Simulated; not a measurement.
System: LuN (rock salt type), 2 atoms in the cell.

All numbers below come from PBE, all-electron LAPW, point nucleus in a development build.

k-mesh 8×8×8 Γ-centred; Fermi–Dirac smearing of 0.1 eV; no spin polarisation; no spin–orbit coupling.

```
Lu N
1.0
     0.00000    2.38000    2.38000
     2.38000    0.00000    2.38000
     2.38000    2.38000    0.00000
Lu N
1 1
Direct
  0.00000 0.00000 0.00000
  0.50000 0.50000 0.50000
```

Q: Would the cell expand or shrink if it were free to relax?

A: The pressure is 0.20 GPa, so at these settings the cell is compressed and would expand.

The k-mesh is modest, so these values aren't fully converged in k.
